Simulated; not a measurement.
Kick test of a cell of GeBr2

It was reached by relaxing an invented guess, and it needn't be the stable form of this composition.

Method: DFT PBE, scalar-relativistic, plane waves, PAW. Cutoff 420 eV; k points 4×8×4 on the computed 6-atom cell (Γ-centred); Gaussian smearing, width 0.02 eV; no spin polarisation.

The cell below (6 atoms, space group P2_1/m (No. 11)) is relaxed within its symmetry.

```
CELL_PARAMETERS angstrom
7.19532 0.00000 0.00000
0.00000 4.06337 0.00000
-1.52342 0.00000 7.28201
ATOMIC_POSITIONS crystal
Ge 0.25535 0.25000 0.98446
Ge 0.74465 0.75000 0.01554
Br 0.51784 0.25000 0.77958
Br 0.94453 0.25000 0.22208
Br 0.48217 0.75000 0.22041
Br 0.05547 0.75000 0.77792
```

For the test a repeat of it with 12 atoms (edges 4.06, 7.44, 14.39 Å) was strained at random (σ = 1.5 % a component), the atoms were moved at random (σ = 0.15 Å), and all was relaxed again on a coarse 4×2×1 mesh (in the run’s order of axes) with 0.10 eV smearing, with no symmetry imposed.

No dispersion correction is applied, so the spacing and binding between layers, chains or molecules are poorly described.

**Question.** What happens?

**Answer.** It returns, within 1 meV/atom of the unmoved cell on that mesh and with the same symmetry when read at 0.1 Å (P1 at 0.01 Å, so small strains and shifts remain). No instability shows in this cell; modes of other wave vectors, which need another repeat, aren't tested.

Wall time of the runs, where recorded: PBE single point (12 atoms), 2.8 s; PBE cell relaxation (2 runs, 6 to 12 atoms), 14 to 28 s each. They ran on 4 threads of Arm Neoverse V2. Launch command: `dft run input.yaml --threads 4 --pin off --max-ram 8192MiB --backend cpu --events-out ev --progress --plain --runs-dir out`. This isn't a like-for-like benchmark. The hosts were shared, so the times are rough. The program was a development build.
